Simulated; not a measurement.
Here is an unrelaxed guess for TaAl3N4.

```cif
data_structure
_symmetry_space_group_name_H-M 'P-3m1'
_symmetry_Int_Tables_number 164
_cell_length_a 3.3467
_cell_length_b 3.3467
_cell_length_c 10.7999
_cell_angle_alpha 90.000
_cell_angle_beta 90.000
_cell_angle_gamma 120.000
_cell_volume 104.76
loop_
_atom_site_label
_atom_site_type_symbol
_atom_site_symmetry_multiplicity
_atom_site_Wyckoff_symbol
_atom_site_fract_x
_atom_site_fract_y
_atom_site_fract_z
_atom_site_occupancy
Ta1 Ta 1 a 0.00000 0.00000 0.00000 1
Al1 Al 1 b 0.00000 0.00000 0.50000 1
Al2 Al 2 c 0.00000 0.00000 0.25000 1
N1 N 2 d 0.33333 0.66667 0.12500 1
N2 N 2 d 0.33333 0.66667 0.62500 1
```

Level of theory: DFT PBE, scalar-relativistic, plane waves, PAW. Plane waves to 420 eV, a k mesh through Γ of 6×6×2 on the computed 8-atom cell and Gaussian smearing (0.10 eV); no spin polarisation.

The zero of energy is the elements' standard structures at the same level (N₂ as a molecule); no fitted shifts are applied.

**Question.** How far from equilibrium is it?

**Answer.** The pressure is -37.8 GPa (the mean over three directions, positive in compression), the largest force is 0.51 eV/Å, and the energy is −0.23 eV/atom against the elements. The shortest distance is 2.36 Å.

**Question.** How much does it gain on relaxing, and where does it end?

**Answer.** Relaxing gains about 0.74 eV/atom (the start's value is from the coarse mesh, so the gain is rough) in 19 ionic steps and ends at −0.97 eV/atom on the finer mesh. The symmetry stays P-3m1 (No. 164). The volume per atom shrinks by 29.6 %, from 13.1 to 9.2 Å³. The shortest distance goes from 2.36 Å (Al–N and Ta–N) to 2.03 Å (Al–N). The ratio c/a of the conventional cell changes by a factor of 1.11. Conventional cell: a = 2.878 Å, c = 10.275 Å. Ta has 6 N at 2.25 Å, 2 Al at 2.69 Å and 6 Ta at 2.88 Å; around Al on a site of symmetry -3m lie 6 N at 2.06 Å; N on its first site has 3 Al at 2.03 Å and 3 Ta at 2.25 Å; 2 more sites not described.

The last run used an 18×18×4 mesh (in the run's order of axes) for its 8-atom cell and Gaussian smearing of 0.10 eV. Spin–orbit coupling, which can matter for Ta, is left out. The relaxation can't lower the symmetry of the start. Symmetry constrained the relaxation, so the result can be a saddle point.

Wall-clock times with 8 atoms in the input, where recorded: PBE single point (3 runs), 1.5 to 5.5 s each; PBE cell relaxation (3 runs), 16 to 35 s each. They ran on one thread of Intel Xeon 6975P-C (Granite Rapids). Launch command: `dft run input.yaml --threads 1 --pin off --max-ram 2560MiB --backend cpu --events-out ev --progress --plain --runs-dir out`. The times give a sense of scale, and aren't a controlled comparison. The hosts were shared, so the times are rough. The program was a development build.
